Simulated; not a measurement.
## BAs (model cell, started as NiAs type): a soft mode frozen in

Aim: this structure of BAs (model cell, started as NiAs type) is to be tested for unstable modes, and one is followed downhill.

Calculated with an electronic-structure code; DFT PBE, scalar-relativistic, plane waves, PAW; PAW set soft_1.

The structure was built from a prototype and need not be the compound's stable phase.

### Step 1. Set-up

The structure is hexagonal, space group P6_3/mmc (No. 194). Conventional cell: a = 3.267 Å, b = 3.267 Å, c = 5.435 Å, α = 90.00°, β = 90.00°, γ = 120.00°. B has 6 As at 2.32 Å nearest. Nearest to As lie 6 B at 2.32 Å. Farther neighbours are not listed.

### Step 2. Response at finite wavevector

The cell comes from relaxations at this level that are not shown. Stability and thermal properties need the whole zone. Linear response on a 3×3×2 q mesh gives force constants as far as a supercell of that size would.

input.yaml

```yaml
crystal:
  lattice:
    - [3.2668255796, 0.0, 0.0]
    - [-1.6334127898, 2.8291539417, 0.0]
    - [0.0, 0.0, 5.4348732879]
  atoms:
    - { symbol: B, position: [0.0, 0.0, 0.0] }
    - { symbol: B, position: [0.0, 0.0, 0.5] }
    - { symbol: As, position: [0.3333333333, 0.6666666667, 0.25] }
    - { symbol: As, position: [0.6666666667, 0.3333333333, 0.75] }
kpoints:
  mp_grid: { grid: [15, 15, 8] }
hamiltonian:
  xc: pbe
  pseudopotentials: { kind: paw, paw: { folder: soft_1 } }
scf:
  occupations: { method: methfessel_paxton, width: 0.2 }
output:
  eigenvalues: true
phonons:
  method: dfpt
  qmesh: [3, 3, 2]
  temperatures: { t_max: 1000, t_step: 50 }
  qpath:
    path:
      - [[0.0, 0.0, 0.0], [0.5, 0.0, 0.0], [0.33333333, 0.33333333, 0.0], [0.0, 0.0, 0.0], [0.0, 0.0, 0.5], [0.5, 0.0, 0.5], [0.33333333, 0.33333333, 0.5], [0.0, 0.0, 0.5]]
      - [[0.5, 0.0, 0.5], [0.5, 0.0, 0.0]]
      - [[0.33333333, 0.33333333, 0.5], [0.33333333, 0.33333333, 0.0]]
    npoints: 10
```

Run with:

```bash
$ dft run input.yaml --threads 4 --pin off --max-ram 10240MiB --backend cpu --events-out ev --progress --plain --runs-dir out
```

Numbers of over 12 decimals in the logs are rounded to 6 here.

Log:

```text
Warning: phonons: the dynamical matrix that this run interpolates holds no multipole term above the dipole-dipole one, and a site of this crystal is no centre of inversion, so its interpolated transverse optical and acoustic branches and sound speeds can stay off near Gamma, and the density of states and the thermodynamics with them. What a run solves at a wave vector of phonons.qpoints, Gamma apart, where the deck admits one, is free of this, and under fd what a larger phonons.supercell samples
Engine: dft, aarch64-unknown-linux-gnu
Pseudopotentials: kind: paw
Pseudopotential: B, paw, valence charge 3, recommended cutoff 420 eV (normal), soft_1/B.paw
Pseudopotential: As, paw, valence charge 15, recommended cutoff 420 eV (normal), soft_1/As.paw
Functional definition: PBE
  parameter kappa = 0.804
  parameter beta = 0.066725
  exchange = pbe_x(kappa = kappa, mu = beta*pi^2/3)
  correlation = pbe_c(beta = beta)
Crystal: 4 atoms, lattice volume = 50.231 Å³
Basis set: ecut = 420 eV, 1003 PW (Γ), exchange–correlation on 48×48×80 points (8 copies of the dense FFT grid, shifted against one another)
Bands: 22, of which v1, the nominal top of the filled ones, is band 18 counted from 1 (17 counted from 0)
Symmetry: 24 space group operations
k-points: 135 of 1800
Non-local potential: B, projectors of the file, l = 0: 2, l = 1: 2, l = 2: 1
Non-local potential: As, projectors of the file, l = 0: 2, l = 1: 2, l = 2: 3, l = 3: 1
PAW form: soft (Blöchl's): semilocal exchange-correlation on the pseudo side does not see the compensation charge
PAW one-centre angular grid: B, 110 points (default); XC on 64 Gauss nodes
PAW one-centre angular grid: As, 590 points (default); XC on 64 Gauss nodes
Initial density: superposition of atomic densities (chi_scale 0.1, normalization cell, long waves kept (reshape's long-wave potential 0.00 eV rms))
Initial wavefunctions: pseudopotential atomic-orbital guess
Functional: x = pbe(κ = 0.804, μ = 0.219515), c = pbe(β = 0.066725)
SCF iter   1: F=—  HF=-10020.693946 eV  |F-HF|=—  |Δ(HF+E_count)|=         —  Δρ=4.73e-2  dr2=1.68e0  ethr=3.10e-3  ⟨swp⟩=5.0  Hψ=11777  notcnv=0
preconditioner: auto → Kerker (q_TF=auto, 2.581 Å⁻¹)  [metal: Δε(μ)=0.041 eV  Ē_g=9.002 eV  σ=0.200 eV  W_gap=0.17  n_scr=22 (ndim 8)  ℏωp=21.0 eV  f_vac=0.000  D(μ)=1.11/eV (n_scr^D=2)]
SCF iter   2: F=—  HF=-10020.325081 eV  |F-HF|=—  |Δ(HF+E_count)|=   3.69e-1  S|Δr|=    0.00e0  Δρ=2.36e-2  dr2=3.88e-1  ethr=3.10e-3  ⟨swp⟩=2.0  Hψ=4557  notcnv=0  defer=9
SCF iter   3: F=—  HF=-10020.230714 eV  |F-HF|=—  |Δ(HF+E_count)|=   9.44e-2  S|Δr|=    0.00e0  Δρ=6.15e-3  dr2=1.96e-2  ethr=1.08e-3  ⟨swp⟩=2.1  Hψ=4491  notcnv=0  defer=9
SCF iter   4: F=—  HF=-10020.227633 eV  |F-HF|=—  |Δ(HF+E_count)|=   3.08e-3  S|Δr|=    0.00e0  Δρ=2.89e-3  dr2=4.75e-3  ethr=5.45e-5  ⟨swp⟩=2.0  Hψ=5507  notcnv=0  defer=9
SCF iter   5: F=—  HF=-10020.227542 eV  |F-HF|=—  |Δ(HF+E_count)|=   9.16e-5  S|Δr|=    0.00e0  Δρ=7.76e-4  dr2=3.66e-4  ethr=1.32e-5  ⟨swp⟩=2.0  Hψ=5381  notcnv=0  defer=9
SCF iter   6: F=—  HF=-10020.227652 eV  |F-HF|=—  |Δ(HF+E_count)|=   1.10e-4  S|Δr|=    0.00e0  Δρ=1.27e-4  dr2=6.24e-6  ethr=1.02e-6  ⟨swp⟩=2.0  Hψ=4063  notcnv=0  defer=9
SCF iter   7: F=—  HF=-10020.227650 eV  |F-HF|=—  |Δ(HF+E_count)|=   1.33e-6  S|Δr|=    0.00e0  Δρ=2.45e-5  dr2=1.45e-7  ethr=1.73e-8  ⟨swp⟩=2.0  Hψ=5386  notcnv=0  defer=9
SCF iter   8: F=—  HF=-10020.227651 eV  |F-HF|=—  |Δ(HF+E_count)|=   3.28e-7  S|Δr|=    0.00e0  Δρ=2.45e-6  dr2=1.80e-9  ethr=4.02e-10  ⟨swp⟩=2.0  Hψ=4012  notcnv=0  defer=9
SCF iter   9: F=—  HF=-10020.227651 eV  |F-HF|=—  |Δ(HF+E_count)|=  9.31e-10  S|Δr|=    0.00e0  Δρ=4.29e-7  dr2=8.13e-11  ethr=4.99e-12  ⟨swp⟩=2.0  Hψ=5400  notcnv=0  defer=9
SCF iter  10: F=-10020.227651 eV  HF=-10020.227651 eV  |F-HF|=0.00e0  |Δ(HF+E_count)|=  9.09e-12  S|Δr|=    0.00e0  Δρ=8.59e-8  dr2=4.04e-12  ethr=1.00e-12  ⟨swp⟩=5.5  Hψ=13525  notcnv=0
SCF 1 converged in 10 iterations: F = -10020.227651 eV  dr2 = 4.04e-12
  greatest PAW one-centre occupation: 0.999 electrons in one spin orbital (limit 2), on the As atom at site 3 (counted from 0), in its partial waves of l = 2
Initial density: read from a saved state, or passed on in memory by an earlier SCF of this step, an earlier step, the calling program or the single point that the run made first
iter 1 solved again at ethr=1.77e-8 eV; its pass at ethr=3.10e-3 eV (dr2=6.36e-6 eV) is discarded
SCF iter   1: F=—  HF=-10020.227651 eV  |F-HF|=—  |Δ(HF+E_count)|=         —  Δρ=2.41e-7  dr2=1.54e-11  ethr=1.77e-8  ⟨swp⟩=2.9  Hψ=19998  notcnv=0
eigensolver tolerance schedule: the retry pair's looser diagonalisation over-reported the residual by 413185.42 of it (diagonalisation noise at an unbounded share of the residual, at the tolerance the schedule requests for it); recorded, not acted on — ethr = c·dr2/N_el stays at c = 1.0e-1
preconditioner: auto → Kerker (q_TF=auto, 2.581 Å⁻¹)  [metal: Δε(μ)=0.016 eV  Ē_g=9.113 eV  σ=0.200 eV  W_gap=0.07  n_scr=22 (ndim 8)  ℏωp=21.0 eV  f_vac=0.000  D(μ)=1.21/eV (n_scr^D=2)]
SCF iter   2: F=—  HF=-10020.227651 eV  |F-HF|=—  |Δ(HF+E_count)|=   6.40e-8  S|Δr|=    0.00e0  Δρ=9.08e-8  dr2=3.98e-12  ethr=1.00e-12  ⟨swp⟩=2.6  Hψ=13048  notcnv=0
SCF iter   3: F=—  HF=-10020.227651 eV  |F-HF|=—  |Δ(HF+E_count)|=  1.27e-11  S|Δr|=    0.00e0  Δρ=7.20e-8  dr2=2.05e-12  ethr=1.00e-12  ⟨swp⟩=3.0  Hψ=7197  notcnv=0
SCF iter   4: F=-10020.227651 eV  HF=-10020.227651 eV  |F-HF|=1.82e-12  |Δ(HF+E_count)|=  1.82e-12  S|Δr|=    0.00e0  Δρ=3.86e-8  dr2=6.05e-13  ethr=1.00e-12  ⟨swp⟩=2.4  Hψ=6193  notcnv=0
SCF 2 converged in 4 iterations: F = -10020.227651 eV  dr2 = 6.05e-13
phonons: the bands overlap, so this run is a metal and interpolates without the dipole-dipole term. If the crystal is really an insulator or semiconductor, its LO-TO splitting is missing
NSCF: frozen V_eff on 135 k-points
NSCF: frozen V_eff on 488 k-points
DFPT response loops at q = (0, 0, 0) (fractional): preconditioner auto → Kerker (q_TF=auto, 2.581 Å⁻¹) (partly filled bands, converged f_vac=0.000); β = 1.00, the filter's whole step (`scf.mixing.beta` (0.50) is not read by the response loops under this deck's `scf.mixing.preconditioner`; to damp them name `kerker` or `kerker_dos`, under which they read `scf.mixing.beta`, and type it under 1.00, their step now; both keys bind the ground state too); Broyden in place of MSR1
NSCF: frozen V_eff on 976 k-points
DFPT response loops at q = (0, 0, -0.5) (fractional): mixed as the last ones told, above
NSCF: frozen V_eff on 1920 k-points
DFPT response loops at q = (0, 0.333333, 0) (fractional): mixed as the last ones told, above
NSCF: frozen V_eff on 1920 k-points
DFPT response loops at q = (0, 0.333333, -0.5) (fractional): mixed as the last ones told, above
NSCF: frozen V_eff on 1830 k-points
DFPT response loops at q = (0.333333, 0.333333, 0) (fractional): mixed as the last ones told, above
NSCF: frozen V_eff on 1830 k-points
DFPT response loops at q = (0.333333, 0.333333, -0.5) (fractional): mixed as the last ones told, above
SCF converged after 10 iterations
Stability not checked: this state was not tested for a lower state beside it, because cold or Methfessel-Paxton smearing, or corrected tetrahedra, fill the levels in a way that the test cannot read (fill_not_monotonic; see scf.lower_state_search)
Free energy (F): -10020.227651 eV
Harris-Foulkes:  -10020.227651 eV  (|F-HF|=0.00e0)
Internal energy: -10020.228703 eV  (E = F + TS)
E sigma→0 (E₀):  -10020.227914 eV
Entropy (-TS):   0.001053 eV (0.263 meV/atom)
Fermi energy:    12.148763 eV
--- Per-component energies (eV) ---
  E_band       = -385.959151
  E_kinetic    = 282.825600
  E_local      = -3597.161279  (includes V_loc(G=0)·N_el)
  E_nonlocal   = -765.291863
  E_hartree    = 2073.925226
  E_xc         = -204.241800
  E_vxc        = -222.137678  (∫ρ·V_xc dr)
  E_paw        = -4184.301778  (= ΣΔE_a)
  E_vpaw       = -232.044374  (= ΣTr[D̂ρ^β])
  E_aug_tail   = -0.000011  (compensation charges beyond the density's cutoff)
  E_ewald      = -3625.982799
  E_smearing   = 0.001053  (= −TS)
  E_closure    = -0.000000  (closes the sum)
  Σ components = -10020.227651   (vs F -10020.227651, Δ=0.00e0)
--- Band table (eV; the first three rows and the last of 135) ---
  k-point 0: bands = [... 14 lower, 11.4134, 12.2817, 13.4706, 13.4706, 14.2955, 14.6915, 14.6915, 15.5430]
  k-point 1: bands = [... 14 lower, 11.4670, 11.5593, 13.3291, 13.3291, 14.5745, 14.8127, 14.8127, 15.5321]
  k-point 2: bands = [... 14 lower, 11.6255, 11.6255, 12.9985, 12.9985, 14.9149, 15.1115, 15.1115, 15.4948]
  k-point 134: bands = [... 14 lower, 5.4099, 5.4099, 12.0183, 12.0183, 12.6182, 12.6182, 14.2582, 14.2582]
--- Phonons (Γ-DFPT): 4 representative perturbations + reference (Σ response iterations 12) ---
  ASR residual: 2.311e-5 → 0.000e0 eV/Å²; symmetrization residual: 2.860e-7 eV/Å²
  ASR residual per site (eV/Å²): 1.63e-5 1.63e-5 2.31e-5 2.31e-5
  Γ frequencies (cm⁻¹): -277.34 -211.69 -211.69 0.00 0.00 0.00 115.57 115.57 209.68 211.55 211.55 264.92
--- Phonons (arbitrary-q DFPT): 6 irreducible q on the 3×3×2 mesh ---
  q = [0.0000, 0.0000, 0.0000] (star 1, of the zone-centre solve; hermiticity 7.74e-8, symmetrization 2.72e-12): -277.34 -211.69 -211.69 -0.00 -0.00 0.00 115.57 115.57 209.68 211.55 211.55 264.92
  q = [0.0000, 0.0000, -0.5000] (star 1, 4 solved perturbations in 1135 linear systems a pass and spin channel, the states on 488 of 1800 k-point pairs; hermiticity 5.62e-8, symmetrization 8.27e-12): -204.29 -204.29 -65.14 -65.14 -65.14 -65.14 169.03 169.03 169.03 169.03 182.35 182.35
  q = [0.0000, 0.3333, 0.0000] (star 6, 6 solved perturbations in 4680 linear systems a pass and spin channel, the states on 960 of 1800 k-point pairs; hermiticity 4.99e-8, symmetrization 9.50e-12): -281.96 71.15 91.28 126.14 128.60 143.93 164.79 182.49 271.48 285.91 294.84 389.63
  q = [0.0000, 0.3333, -0.5000] (star 6, 6 solved perturbations in 4680 linear systems a pass and spin channel, the states on 960 of 1800 k-point pairs; hermiticity 5.80e-8, symmetrization 7.01e-12): -142.24 -142.24 65.94 65.94 121.72 121.72 209.35 209.35 223.64 223.64 304.93 304.93
  q = [0.3333, 0.3333, 0.0000] (star 2, 4 solved perturbations in 2068 linear systems a pass and spin channel, the states on 915 of 1800 k-point pairs; hermiticity 1.58e-7, symmetrization 9.11e-8): -310.13 96.98 96.98 118.44 174.99 174.99 186.98 298.95 298.95 299.79 309.75 309.75
  q = [0.3333, 0.3333, -0.5000] (star 2, 4 solved perturbations in 2068 linear systems a pass and spin channel, the states on 915 of 1800 k-point pairs; hermiticity 3.83e-7, symmetrization 2.36e-7): -130.56 -130.56 63.44 63.44 198.39 198.39 207.90 207.90 293.77 293.77 363.62 363.62
  sum rule: each row above includes the acoustic sum rule's correction from the zone centre's row sums; it moved no ω² by more than (0.64 cm⁻¹)²
  mesh force constants: q→R imaginary residual 0.00e0; ASR residual 2.311e-5 → 0.000e0 eV/Å²; symmetrization residual 2.818e-15 eV/Å²
  interpolated dispersion: 93 rows × 12 modes
  density of states and harmonic sums: on the 24×24×12 q-mesh, interpolated from the force constants of a 3×3×2 supercell (no non-analytic term)
  largest difference from the sums on the solved wave vectors: F 1.08e-1 eV, S 1.49e-4 and C_V 4.13e-5 eV/K
  zero-point energy: 0.123426 eV/cell   skipped modes (ω ≤ 0): 708, of them read as no rigid motion or as one in doubt: 705 (1.522e0 modes/cell left out, lowest -310.13 cm⁻¹)   left out of the sums: 1.27e-1 of the cell's modes: C_V's classical limit lies that fraction below 3 k_B per atom; for a crystal, a wire or a layer, F and S can be off by more, and a phonons.interpolated_qmesh denser along its periods is the remedy for the sampling
```

Run time: 7.5 min. Hardware: 4 threads of Arm Neoverse V1, shared host; peak memory 2.9 GiB; 29 min of CPU time.

The column dr2 measures how far the density is from self-consistency, as an energy; F and HF (Harris–Foulkes) agree once it is small.

This step gave:

```
volume per atom                                         : 12.56 Å³
gap on the k-mesh                                       : 0 eV
sum-rule residual before enforcement                    : 2.31e-5 eV/Å²
lowest frequency on the path                            : -310.1 cm⁻¹
point group                                             : 6/mmm
highest frequency on the path or at a solved wavevector : 417.9 cm⁻¹
highest optical mode at the zone centre (no LO-TO term) : 264.9 cm⁻¹
lowest optical zone-centre mode                         : -277.3 cm⁻¹
lowest mode on the q mesh (acoustic modes at Γ apart)   : -310.1 cm⁻¹
```

Frequencies (cm⁻¹) solved at each irreducible wavevector; negative means imaginary. Frequencies by wavevector, by row:

```tsv
q in reciprocal lattice units	star	mode 1	mode 2	mode 3	mode 4	mode 10	mode 11	mode 12
0 0 0	1	-277.3	-211.7	-211.7	0	211.6	211.6	264.9
0 0 -0.5	1	-204.3	-204.3	-65.1	-65.1	169	182.3	182.3
0 0.3333 0	6	-282	71.2	91.3	126.1	285.9	294.8	389.6
0 0.3333 -0.5	6	-142.2	-142.2	65.9	65.9	223.6	304.9	304.9
0.3333 0.3333 0	2	-310.1	97	97	118.4	299.8	309.8	309.8
0.3333 0.3333 -0.5	2	-130.6	-130.6	63.4	63.4	293.8	363.6	363.6
```

Interpolated from a 3×3×2 q mesh. The phonon branches at the labelled points (cm⁻¹):

```tsv
point	branch 1	branch 2	branch 3	branch 4	branch 9	branch 10	branch 11	branch 12
Γ	-277	-212	-212	0	210	212	212	265
halfway	-279	-66	74	77	204	267	290	350
M	-287	60	106	126	263	291	352	418
halfway	-298	64	113	130	262	292	341	379
K	-310	97	97	118	299	300	310	310
halfway	-282	77	96	114	233	266	307	354
Γ	-277	-212	-212	0	210	212	212	265
halfway	-268	-166	-166	14	127	206	206	244
A	-204	-204	-65	-65	169	169	182	182
halfway	-160	-160	83	83	200	200	263	263
L	-130	-130	62	62	252	252	347	347
halfway	-130	-130	63	63	273	273	355	355
H	-131	-131	63	63	294	294	364	364
halfway	-152	-152	73	73	216	216	282	282
A	-204	-204	-65	-65	169	169	182	182
jump to L	-130	-130	62	62	252	252	347	347
halfway	-252	37	114	118	263	270	344	388
M	-287	60	106	126	263	291	352	418
jump to H	-131	-131	63	63	294	294	364	364
halfway	-264	78	78	95	289	289	343	343
K	-310	97	97	118	299	300	310	310
```

Symmetry leaves 6 wavevectors to solve. The lowest mode among them, the acoustic zeros apart, lies at q = (0.333, 0.333, 0) and is imaginary, 310.1i cm⁻¹, so the energy falls along it.

### Step 3. The mode frozen in, largest atomic shift 0 Å

The mode followed lies at q = (0.333, 0.333, 0) with frequency 310.1i cm⁻¹, the softest among the wavevectors solved. At small amplitude the distorted cell has space group no. 185 by a symmetry search on the positions. The undistorted cell that holds it gives the zero of energy on the same k mesh.

System of this step: BAs (model cell, started as NiAs type). Symmetry: P6_3/mmc, No. 194, hexagonal system. The conventional cell has a = 3.267 Å, b = 3.267 Å, c = 5.435 Å, α = 90.00°, β = 90.00°, γ = 120.00°. B has 6 As at 2.32 Å nearest. As has 6 B at 2.32 Å nearest. Farther neighbours are not listed.

input.yaml

```yaml
crystal:
  lattice:
    - [0.0, 0.0, -5.4348732879]
    - [0.0, -5.6583078833, 0.0]
    - [-4.9002383694, -2.8291539417, 0.0]
  atoms:
    - { symbol: B, position: [0.0, 0.6666666667, 0.6666666667] }
    - { symbol: B, position: [0.0, 0.3333333333, 0.3333333333] }
    - { symbol: B, position: [0.0, 1.0, 1.0] }
    - { symbol: B, position: [0.5, 0.6666666667, 0.6666666667] }
    - { symbol: B, position: [0.5, 0.3333333333, 0.3333333333] }
    - { symbol: B, position: [0.5, 1.0, 1.0] }
    - { symbol: As, position: [0.75, 0.3333333333, 0.6666666667] }
    - { symbol: As, position: [0.75, 1.0, 0.3333333333] }
    - { symbol: As, position: [0.75, 0.6666666667, 0.0] }
    - { symbol: As, position: [0.25, 0.6666666667, 0.3333333333] }
    - { symbol: As, position: [0.25, 0.3333333333, 1.0] }
    - { symbol: As, position: [0.25, 0.0, 0.6666666667] }
kpoints:
  mp_grid: { grid: [8, 9, 9] }
hamiltonian:
  xc: pbe
  pseudopotentials: { kind: paw, paw: { folder: soft_1 } }
scf:
  occupations: { method: methfessel_paxton, width: 0.2 }
output:
  forces: true
  stress: true
  eigenvalues: true
```

Log:

```text
[...]
Crystal: 12 atoms, lattice volume = 150.693 Å³
Basis set: ecut = 420 eV, 2947 PW (Γ), exchange–correlation on 80×80×80 points (8 copies of the dense FFT grid, shifted against one another)
Bands: 66, of which v1, the nominal top of the filled ones, is band 54 counted from 1 (53 counted from 0)
Symmetry: 72 space group operations
[...]
k-points: 60 of 648
[...]
k-point 0: bands = [... 50 lower, 7.8612, 11.4092, 11.4092, 12.2793, 13.4734, 13.4734, 14.2908, 14.6826, ... 8 higher]
  k-point 1: bands = [... 50 lower, 9.0003, 10.7195, 11.0742, 12.3118, 12.9895, 13.5484, 14.3722, 14.5982, ... 8 higher]
  k-point 2: bands = [... 50 lower, 10.0284, 10.1083, 10.2800, 12.3700, 12.3890, 13.3334, 13.6142, 14.3628, ... 8 higher]
  k-point 59: bands = [... 50 lower, 10.1179, 10.1179, 10.1179, 10.1179, 12.7754, 12.7754, 12.7754, 12.7754, ... 8 higher]
[key lines of the parts left out:]
SCF converged after 8 iterations
Free energy (F): -30060.668654 eV
Fermi energy:    12.110087 eV
P = ⅓ Tr σ = -0.0833 GPa (-0.833 kbar)
```

The job ended after 10 s (4 threads; peak memory 0.78 GiB).

This step gave:

```
pressure                         : -0.08330 GPa
energy from the undistorted cell : 0 meV/atom
```

The run ends at a pressure of -0.08 GPa.

### Step 4. The mode frozen in, largest atomic shift 0.6 Å

The atoms are moved along the unstable eigenvector, the largest shift by 0.6 Å, with the cell fixed.

input.yaml

```yaml
crystal:
  lattice:
    - [0.0, 0.0, -5.4348732879]
    - [0.0, -5.6583078833, 0.0]
    - [-4.9002383694, -2.8291539417, 0.0]
  atoms:
    - { symbol: B, position: [0.0551970767, 0.6666664664, 0.6666668669] }
    - { symbol: B, position: [-0.110398158, 0.3333337338, 0.3333329329] }
    - { symbol: B, position: [0.0551970767, 0.9999997998, 1.0000002002] }
    - { symbol: B, position: [0.5551970767, 0.6666668669, 0.6666664664] }
    - { symbol: B, position: [0.389601842, 0.3333329329, 0.3333337338] }
    - { symbol: B, position: [0.5551970767, 1.0000002002, 0.9999997998] }
    - { symbol: As, position: [0.7499999454, 0.3333333333, 0.6666666667] }
    - { symbol: As, position: [0.7499999454, 1.0, 0.3333333333] }
    - { symbol: As, position: [0.7500001092, 0.6666666667, 0.0] }
    - { symbol: As, position: [0.2499999454, 0.6666666667, 0.3333333333] }
    - { symbol: As, position: [0.2499999454, 0.3333333333, 1.0] }
    - { symbol: As, position: [0.2500001092, 0.0, 0.6666666667] }
kpoints:
  mp_grid: { grid: [8, 9, 9] }
hamiltonian:
  xc: pbe
  pseudopotentials: { kind: paw, paw: { folder: soft_1 } }
scf:
  occupations: { method: methfessel_paxton, width: 0.2 }
output:
  forces: true
  stress: true
  eigenvalues: true
```

Log:

```text
[...]
k-point 0: bands = [... 50 lower, 8.6567, 10.9701, 10.9701, 13.1057, 13.1383, 13.1383, 14.3999, 15.7000, ... 8 higher]
  k-point 1: bands = [... 50 lower, 9.5661, 10.3879, 10.7158, 12.6707, 13.1206, 13.1866, 14.6551, 15.5293, ... 8 higher]
  k-point 2: bands = [... 50 lower, 9.8380, 10.0516, 10.8822, 12.0777, 12.9549, 13.1395, 14.7137, 14.9633, ... 8 higher]
  k-point 59: bands = [... 50 lower, 9.9935, 9.9935, 9.9935, 9.9935, 12.9370, 12.9370, 13.0516, 13.0516, ... 8 higher]
[key lines of the parts left out:]
SCF converged after 8 iterations
Free energy (F): -30061.895690 eV
Fermi energy:    12.277001 eV
P = ⅓ Tr σ = 4.2235 GPa (42.235 kbar)
```

Run time: 17 s. Hardware: 4 threads; peak memory 0.73 GiB.

Numbers from this step:

* pressure: 4.224 GPa
* energy from the undistorted cell: -102.1 meV/atom

The energy, extrapolated to zero smearing, is -102.06 meV/atom against the undistorted cell.

The run ends at a pressure of 4.22 GPa, with forces up to 1.0 eV/Å.

(Part 1 of 3 ends here.)

[Logs are printed without paths, hosts, clocks, repeated set-up lines and the standing remarks that a program may print on its own settings, such as how far it seeks lower states.]

[Hosts, paths, dates, database ids (printed as entryN), source tags and the programs' standing remarks are cut or masked in the printed files.]
